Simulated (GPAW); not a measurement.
## NaH (Fm-3m): the Na K absorption edge

Aim: the near-edge shape at the Na K edge of NaH (Fm-3m), and what the core hole does to it.

Calculated with GPAW 26.7.0; X-ray absorption from dipole matrix elements to empty bands, plane-wave PAW LDA.

### Step 1. Starting point

Symmetry: Fm-3m, No. 225, cubic system. Conventional cell: a = 4.880 Å, b = 4.880 Å, c = 4.880 Å, α = 90.00°, β = 90.00°, γ = 90.00°. Nearest to Na lie 6 H at 2.44 Å. H has 6 Na at 2.44 Å nearest. Farther neighbours are not listed.

### Step 2. Ground state of the crystal

The ground state comes first: it tells whether the system has a gap, which decides how the excited electron is treated.

The input, scf.py:

```python
import numpy as np
from ase import Atoms
from ase.parallel import parprint, paropen
from gpaw import GPAW, PW, FermiDirac, Mixer, MixerDif, setup_paths
from gpaw.test import gen
setup_paths.insert(0, '.')
gen('Na', name='nch1s', xcname='LDA', corehole=(1, 0, 0), write_xml=True)
from gpaw.mpi import world
world.barrier()

atoms = Atoms('NaH',
    cell=[[0, 2.44, 2.44],
     [2.44, 0, 2.44],
     [2.44, 2.44, 0]],
    scaled_positions=[[0, 0, 0],
     [0.5, 0.5, 0.5]],
    pbc=True)
atoms.calc = calc = GPAW(legacy_gpaw=True, mode=PW(500), xc='LDA', setups={0: 'nch1s'},
    kpts={'size': (9, 9, 9), 'gamma': True}, occupations=FermiDirac(0.05),
    charge=0, mixer=Mixer(0.1, 5, 50), maxiter=150,
    convergence={'density': 0.0001}, txt='scf.txt')
energy = atoms.get_potential_energy() + calc.get_reference_energy()
ef = calc.get_fermi_level()
out = dict(energy=energy, fermi=ef, forces=atoms.get_forces().tolist())
parprint(f'all-electron energy {energy:.4f} eV, Fermi level {ef:.4f} eV')
ev = np.array([[calc.get_eigenvalues(k, s) for k in range(len(calc.get_ibz_k_points()))] for s in range(calc.get_number_of_spins())])
out['homo'], out['lumo'], out['counts'] = ev[ev < ef].max(), ev[ev > ef].min(), sorted(set((ev < ef).sum((0, 2)).tolist()))
out['filled'] = (ev[:, 0] < ef).sum(1).tolist()
import json
with paropen('out.json', 'w') as f:
    json.dump(out, f)
```

Started as:

```console
OMP_NUM_THREADS=1 mpirun -n 4 gpaw python scf.py
```

Numbers of over 12 decimals in the logs are rounded to 6 here.

Log:

```text
Input parameters:
  convergence: {density: 0.0001}
  kpts: {gamma: True,
         size: (9, 9, 9)}
  maxiter: 150
  mixer: {backend: pulay,
          beta: 0.1,
          method: separate,
          nmaxold: 5,
          weight: 50}
  mode: {ecut: 500.0,
         name: pw}
  occupations: {fixmagmom: False,
                name: fermi-dirac,
                width: 0.05}
  setups: {0: nch1s}

Initialize ...

[... PAW data sets ...]

Reference energy: -4410.837503  # eV

Spin-paired calculation

[... convergence settings ...]
Symmetries present (total): 48
  [... symmetry matrices ...]

729 k-points: 9 x 9 x 9 Monkhorst-Pack grid
35 k-points in the irreducible part of the Brillouin zone
       k-points in crystal coordinates                weights
   0:     0.00000000    0.00000000    0.00000000          1/729
   1:     0.11111111    0.11111111    0.00000000          6/729
   2:     0.11111111    0.11111111    0.11111111          8/729
   3:     0.22222222    0.11111111    0.11111111         12/729
   4:     0.22222222    0.22222222    0.00000000          6/729
   5:     0.22222222    0.22222222    0.11111111         24/729
   6:     0.22222222    0.22222222    0.22222222          8/729
   7:     0.33333333    0.22222222    0.11111111         24/729
   8:     0.33333333    0.22222222    0.22222222         24/729
   9:     0.33333333    0.33333333   -0.33333333         12/729
          ...
  34:     0.44444444    0.44444444    0.44444444          8/729

Wave functions: Plane wave expansion
  Cutoff energy: 500.000 eV
  Number of coefficients (min, max): 725, 751
  Pulay-stress correction: 0.000000 eV/Ang^3 (de/decut=0.000000)
  Using FFTW library
  Wavefunction extrapolation:
    Improved wavefunction reuse through dual PAW basis

Occupation numbers: Fermi-Dirac:
  width: 0.0500  # eV

Eigensolver
   Davidson(niter=2)

Densities:
  Coarse grid: 18*18*18 grid
  Fine grid: 36*36*36 grid
  Total Charge: 0.000000

Density mixing:
  Method: separate
  Backend: pulay
  Linear mixing parameter: 0.1
  old densities: 5
  Width of damping distribution: 1.1
  Damping of long wavelength oscillations: 50

[... Hamiltonian set-up ...]
Number of atoms: 2
Number of atomic orbitals: 8
Number of bands in calculation: 8
Number of valence electrons: 8
Bands to converge: occupied

... initialized

Initializing position-dependent things.

Density initialized from atomic densities
Creating initial wave functions:
  8 bands from LCAO basis set

               H

       Na

Atomic positions and initial magnetic moments

Positions:
   0 Na     0.000000    0.000000    0.000000    ( 0.0000,  0.0000,  0.0000)
   1 H      2.440000    2.440000    2.440000    ( 0.0000,  0.0000,  0.0000)

Unit cell:
           periodic     x           y           z      points  spacing
  1. axis:    yes    0.000000    2.440000    2.440000    18     0.1565
  2. axis:    yes    2.440000    0.000000    2.440000    18     0.1565
  3. axis:    yes    2.440000    2.440000    0.000000    18     0.1565

  Lengths:   3.450681   3.450681   3.450681
  Angles:   60.000000  60.000000  60.000000

Effective grid spacing dv^(1/3) = 0.1708

iter:   1    -5.752459
iter:   2    -5.649315   -2.24  -1.02
iter:   3    -5.387152   -2.19  -1.09
iter:   4    -5.387257   -4.35  -1.86
iter:   5    -5.387839c  -3.97  -1.90
iter:   6    -5.387539c  -4.93  -2.80
iter:   7    -5.387523c  -5.76  -2.81
iter:   8    -5.387523c  -7.49c -4.05c

Converged after 8 iterations.

Dipole moment: (-0.000000, -0.000000, -0.000000) |e|*Ang

Energy contributions relative to reference atoms: (reference = -4410.837503)

Kinetic:         +4.171188
Potential:       -4.451315
External:        +0.000000
XC:              -5.064285
Entropy (-ST):   -0.000000
Local:           -0.043111
SIC:             +0.000000
--------------------------
Free energy:     -5.387523
Extrapolated:    -5.387523

Showing only first 2 kpts
 Kpt  Band  Eigenvalues  Occupancy
  0     2    -23.58980    2.00000
  0     3     -5.04505    2.00000
  0     4      8.78890    0.00000
  0     5     14.59621    0.00000

  1     2    -23.59331    2.00000
  1     3     -4.76385    2.00000
  1     4      7.98446    0.00000
  1     5     11.93562    0.00000

Fermi level: -0.29421

Gap: 3.670 eV
Transition (v -> c):
  (s=0, k=21, n=3, [0.44, 0.33, -0.22]) -> (s=0, k=26, n=4, [0.44, 0.44, -0.44])
Direct/indirect transitions are different
Direct gap: 4.407 eV
Transition at: (s=0, k=26, n=3, [0.44, 0.44, -0.44])

Forces in eV/Ang:
  0 Na    0.00000    0.00000    0.00000
  1 H     0.00000    0.00000   -0.00000
Scalar-relativistic atomic LDA calculation for Na (Sodium, Z=11)
Core hole in 1s state (1s occupation: 2.0)
450 radial gridpoints.
|------------------------------------------------|
|------------------------------------------------|
[... the atom generator's iteration count ...]

Energy contributions:
-------------------------
Kinetic:     +161.500230
XC:           -13.538620
Potential:   -309.611169
-------------------------
Total:       -161.649559

state      eigenvalue         ekin         rmax
-----------------------------------------------
1s^2.0 :   -37.779015    55.931653        0.093
2s^2.0 :    -2.070044     6.803056        0.609
2p^6.0 :    -1.059325     5.944816        0.540
3s^1.0 :    -0.103607     0.361914        3.239
3p^0.0 :    -0.028429     0.162927        4.946
-----------------------------------------------
(units: Bohr and Hartree)

Generating PAW setup
Kinetic energy of the core from tauc = 125.663498
Cutoffs:
rc(s)=2.270
rc(p)=2.300
rc(d)=2.340
rc(vbar)=2.330
rc(comp)=2.230
rc(nct)=2.340

Kinetic energy of the core states: 125.469417
Charge: 0.0
Core electrons: 4.0
Valence electrons: 7.0
Pseudo-core charge: 0.145027
Shape function alpha=2.011
Pseudo-electron charge 1.893155
state    eigenvalue         norm
--------------------------------
3s(1) :    -0.103607     0.998378
*s    :     0.896393
2p(6) :    -1.059325     0.124958
3p(0) :    -0.028429     0.994890
*d    :     0.000000
--------------------------------

Diagonalizing with gridspacing h=0.050

state   all-electron     PAW
-------------------------------
3s:      -0.103607    -0.103618
2p:      -1.059325    -1.059594
*d:                    0.024976
*f:                    0.060628
-------------------------------
all-electron energy -4416.2250 eV, Fermi level -0.2942 eV
```

Elapsed: 3.6 s, on 4 MPI ranks of Arm Neoverse V1, shared host; peak memory 0.15 GiB; 14 s of CPU time.

The mesh shows a gap of 3.67 eV, so the hole is first treated in a charged cell, without the excited electron.

### Step 3. Spectrum without a core hole, Na atom 1

This cheap baseline ignores the attraction of the hole: it shows the absorber's empty states as they are in the ground state. The data set with a hole of occupation 0 only carries the core orbital.

The absorber has 12 Na at 3.45 Å (cuboctahedral, site symmetry m-3m).

The input, xas.py:

```python
import numpy as np
from ase import Atoms
from ase.parallel import parprint, paropen
from gpaw import GPAW, PW, FermiDirac, Mixer, MixerDif, setup_paths
from gpaw.test import gen
setup_paths.insert(0, '.')
gen('Na', name='nch1s', xcname='LDA', corehole=(1, 0, 0), write_xml=True)
from gpaw.mpi import world
world.barrier()

atoms = Atoms('NaH',
    cell=[[0, 2.44, 2.44],
     [2.44, 0, 2.44],
     [2.44, 2.44, 0]],
    scaled_positions=[[0, 0, 0],
     [0.5, 0.5, 0.5]],
    pbc=True)
atoms.calc = calc = GPAW(legacy_gpaw=True, mode=PW(500), xc='LDA', setups={0: 'nch1s'},
    kpts={'size': (9, 9, 9), 'gamma': True}, occupations=FermiDirac(0.02),
    charge=0, mixer=Mixer(0.1, 5, 50), maxiter=150,
    convergence={'density': 0.0001}, txt='scf.txt')
energy = atoms.get_potential_energy() + calc.get_reference_energy()
ef = calc.get_fermi_level()
out = dict(energy=energy, fermi=ef, forces=atoms.get_forces().tolist())
parprint(f'all-electron energy {energy:.4f} eV, Fermi level {ef:.4f} eV')
ev = np.array([[calc.get_eigenvalues(k, s) for k in range(len(calc.get_ibz_k_points()))] for s in range(calc.get_number_of_spins())])
out['homo'], out['lumo'], out['counts'] = ev[ev < ef].max(), ev[ev > ef].min(), sorted(set((ev < ef).sum((0, 2)).tolist()))
out['filled'] = (ev[:, 0] < ef).sum(1).tolist()

from ase.units import Ha
from gpaw.xas import dipole_matrix_elements
nb = int(calc.get_number_of_electrons() / 2) + 21
top = nb
nscf = calc.fixed_density(kpts={'size': (8, 8, 8), 'gamma': True},
    convergence={'eigenstates': 1.0}, txt='nscf.txt')
nscf.diagonalize_full_hamiltonian(nbands=nb)
cell = atoms.cell.array
ops = [cell.T @ U.T @ np.linalg.inv(cell.T) for U in nscf.wfs.kd.symmetry.op_scc]
filled = [4]  # bands filled in the ground state, by spin
E = np.arange(-25, 34, 0.1)
fwhm = np.interp(E, [4, 25], [0.9, 3.5])
Y, X, zero, highest = 0, 0, 1e9, 1e9
for spin in range(nscf.get_number_of_spins()):
    wfs = nscf.wfs
    A = dipole_matrix_elements(wfs.setups[0])
    eps = np.zeros((wfs.kd.nibzkpts, nb))
    d = np.zeros((3, A.shape[1], wfs.kd.nibzkpts, nb), complex)
    for kpt in wfs.kpt_u:
        if kpt.s == spin and 0 in kpt.P_ani:
            eps[kpt.k] = kpt.eps_n * Ha
            d[:, :, kpt.k] = (kpt.weight * wfs.nspins / 2) ** 0.5 * np.inner(A, kpt.P_ani[0])
    world.sum(eps)
    world.sum(d)
    T = np.einsum('amkn,bmkn->abkn', d, d.conj()).real
    T = sum(np.einsum('ai,ijkn,bj->abkn', R, T, R) for R in ops) / len(ops)
    empty = np.ones_like(eps, bool) & (np.arange(nb) >= filled[spin])
    zero, highest = min(zero, eps[empty].min()), min(highest, eps[:, top - 1].min())
    lines = [(eps, T, empty)] if spin == 0 else lines + [(eps, T, empty)]
for eps, T, empty in lines:
    f = np.einsum('aakn->akn', T).reshape(3, -1)
    x = eps.ravel() - zero
    w = np.interp(x, E, fwhm) / 2.35482
    g = np.exp(-0.5 * ((E[:, None] - x) / w) ** 2) / (w * (2 * np.pi) ** 0.5)
    Y = Y + (f * empty.ravel()) @ g.T
    X = X + (f * ~empty.ravel()) @ g.T
out.update(E=E.round(2).tolist(), xas=Y.tolist(), xes=X.tolist(), zero=zero, valid=highest - zero, nk=len(eps), nb=nb)
for i in range(0, len(E), 10):
    parprint(f'{E[i]:7.2f}', *(f'{v:10.3e}' for v in Y[:, i]))
import json
with paropen('out.json', 'w') as f:
    json.dump(out, f)
```

Started as:

```console
OMP_NUM_THREADS=1 mpirun -n 4 gpaw python xas.py
```

Log:

```text
Input parameters:
  convergence: {density: 0.0001}
  kpts: {gamma: True,
         size: (9, 9, 9)}
  maxiter: 150
  mixer: {backend: pulay,
          beta: 0.1,
          method: separate,
          nmaxold: 5,
          weight: 50}
  mode: {ecut: 500.0,
         name: pw}
  occupations: {fixmagmom: False,
                name: fermi-dirac,
                width: 0.02}
  setups: {0: nch1s}

Initialize ...

[...]
*d    :     0.000000
--------------------------------

Diagonalizing with gridspacing h=0.050

state   all-electron     PAW
-------------------------------
3s:      -0.103607    -0.103618
2p:      -1.059325    -1.059594
*d:                    0.024976
*f:                    0.060628
-------------------------------
all-electron energy -4416.2250 eV, Fermi level -0.2942 eV
[...]
32.00  8.173e-06  8.173e-06  8.173e-06
  33.00  8.452e-06  8.452e-06  8.452e-06
[key lines of the parts left out:]
Converged after 8 iterations.
Dipole moment: (-0.000000, -0.000000, -0.000000) |e|*Ang
Free energy:     -5.387523
Fermi level: -0.29421
```

Run time: 13 s. Hardware: 4 MPI ranks; peak memory 0.22 GiB; 50 s of CPU time.

The Na K spectrum, Na atom 1, no core hole (energy from the lowest empty level; intensity scaled to a mean of 1 over the first 20 eV):

| E (eV) | intensity |
| --- | --- |
| -2.0 | 0.00 |
| -1.4 | 0.00 |
| -0.8 | 0.00 |
| -0.2 | 0.01 |
| 0.4 | 0.14 |
| 1.0 | 0.74 |
| 1.6 | 1.16 |
| 2.2 | 0.71 |
| 2.8 | 0.77 |
| 3.4 | 0.62 |
| 4.0 | 0.91 |
| 4.6 | 0.70 |
| 5.2 | 0.65 |
| 5.8 | 0.87 |
| 6.4 | 0.75 |
| 7.0 | 1.05 |
| 7.6 | 1.23 |
| 8.2 | 1.07 |
| 8.8 | 1.01 |
| 9.4 | 1.13 |
| 10.0 | 1.40 |
| 10.6 | 1.47 |
| 11.2 | 1.24 |
| 11.8 | 1.01 |
| 12.4 | 1.02 |
| 13.0 | 1.13 |
| 13.6 | 1.17 |
| 14.2 | 1.17 |
| 14.8 | 1.20 |
| 15.4 | 1.27 |
| 16.0 | 1.30 |
| 16.6 | 1.25 |
| 17.2 | 1.14 |
| 17.8 | 1.02 |
| 18.4 | 0.95 |
| 19.0 | 0.92 |
| 19.6 | 0.90 |
| 20.2 | 0.87 |
| 20.8 | 0.82 |
| 21.4 | 0.76 |
| 22.0 | 0.68 |
| 22.6 | 0.60 |
| 23.2 | 0.54 |
| 23.8 | 0.50 |
| 24.4 | 0.49 |
| 25.0 | 0.50 |
| 25.6 | 0.54 |
| 26.2 | 0.59 |
| 26.8 | 0.64 |
| 27.4 | 0.68 |
| 28.0 | 0.70 |
| 28.6 | 0.69 |
| 29.2 | 0.67 |
| 29.8 | 0.64 |
| 30.4 | 0.62 |
| 31.0 | 0.63 |
| 31.6 | 0.65 |

Main maxima below 24 eV (height): 1.5 eV (1.18), 4.2 eV (0.96), 5.7 eV (0.88), 7.5 eV (1.24), 10.4 eV (1.49) and 16.0 eV (1.30). A K edge sees empty p states on the absorber.

The same matrix elements for filled bands give the Na K emission of Na atom 1 (ground-state approximation; energy from the lowest empty level, largest value 1):

```
E (eV)  emission
-24.00      0.00
-23.25      0.00
-22.50      0.00
-21.75      0.00
-21.00      0.00
-20.25      0.00
-19.50      0.00
-18.75      0.00
-18.00      0.00
-17.25      0.00
-16.50      0.00
-15.75      0.00
-15.00      0.00
-14.25      0.00
-13.50      0.00
-12.75      0.00
-12.00      0.00
-11.25      0.00
-10.50      0.00
 -9.75      0.00
 -9.00      0.00
 -8.25      0.00
 -7.50      0.00
 -6.75      0.00
 -6.00      0.00
 -5.25      0.01
 -4.50      0.01
 -3.75      0.01
 -3.00      0.00
 -2.25      0.00
 -1.50      0.00
 -0.75      0.00
  0.00      0.00
  0.75      0.00
  1.50      0.00
  2.25      0.00
  3.00      0.00
```

### Step 4. Reference energy of the supercell

The photon energy needs a difference of total energies, so the cell and mesh of the coming hole run are first run without a hole.

Edit scf.py of step 2 so:

```diff
@@ -10,11 +10,25 @@
 
-atoms = Atoms('NaH',
-    cell=[[0, 2.44, 2.44],
-     [2.44, 0, 2.44],
-     [2.44, 2.44, 0]],
+atoms = Atoms('Na8H8',
+    cell=[[0, 4.88, 4.88],
+     [4.88, 0, 4.88],
+     [4.88, 4.88, 0]],
     scaled_positions=[[0, 0, 0],
-     [0.5, 0.5, 0.5]],
+     [0, 0, 0.5],
+     [0, 0.5, 0],
+     [0.5, 0, 0],
+     [0, 0.5, 0.5],
+     [0.5, 0, 0.5],
+     [0.5, 0.5, 0],
+     [0.5, 0.5, 0.5],
+     [0.25, 0.25, 0.25],
+     [0.25, 0.25, 0.75],
+     [0.25, 0.75, 0.25],
+     [0.75, 0.25, 0.25],
+     [0.25, 0.75, 0.75],
+     [0.75, 0.25, 0.75],
+     [0.75, 0.75, 0.25],
+     [0.75, 0.75, 0.75]],
     pbc=True)
 atoms.calc = calc = GPAW(legacy_gpaw=True, mode=PW(500), xc='LDA', setups={0: 'nch1s'},
-    kpts={'size': (9, 9, 9), 'gamma': True}, occupations=FermiDirac(0.05),
+    kpts={'size': (3, 3, 3), 'gamma': True}, occupations=FermiDirac(0.02),
     charge=0, mixer=Mixer(0.1, 5, 50), maxiter=150,
```

Started as:

```console
OMP_NUM_THREADS=1 mpirun -n 4 gpaw python scf.py
```

Log:

```text
Input parameters:
  convergence: {density: 0.0001}
  kpts: {gamma: True,
         size: (3, 3, 3)}
  maxiter: 150
  mixer: {backend: pulay,
          beta: 0.1,
          method: separate,
          nmaxold: 5,
          weight: 50}
  mode: {ecut: 500.0,
         name: pw}
  occupations: {fixmagmom: False,
                name: fermi-dirac,
                width: 0.02}
  setups: {0: nch1s}

Initialize ...

[...]
3s(1) :    -0.103607     0.998378
*s    :     0.896393
2p(6) :    -1.059325     0.124958
3p(0) :    -0.028429     0.994890
*d    :     0.000000
--------------------------------

Diagonalizing with gridspacing h=0.050

state   all-electron     PAW
-------------------------------
3s:      -0.103607    -0.103618
2p:      -1.059325    -1.059594
*d:                    0.024976
*f:                    0.060628
-------------------------------
all-electron energy -35329.8001 eV, Fermi level -0.3919 eV
[key lines of the parts left out:]
Converged after 12 iterations.
Dipole moment: (0.000000, 0.000000, 0.000000) |e|*Ang
Free energy:    -43.100055
Fermi level: -0.39192
```

It took 11 s on 4 MPI ranks; peak memory 0.29 GiB.

Reference energy: -35329.800 eV with the cores included.

(Part 1 of 3 ends here.)

[Banner, clock and machine lines of the logs are left out without a mark of their own.]

[Logs are printed without paths, hosts, clocks, repeated set-up lines and the standing remarks that a program may print on its own settings, such as how far it seeks lower states.]

[Hosts, paths, dates, database ids (printed as entryN), source tags and the programs' standing remarks are cut or masked in the printed files.]

[Lists of maxima count a maximum above −3 eV only where it reaches 4 % of the highest in the window and stands out from its surroundings by 2 % of it (1.5 % where it reaches 55 %); shoulders and weaker maxima are passed over, and of the rest the first, up to two pre-edge ones and the few strongest are named.]
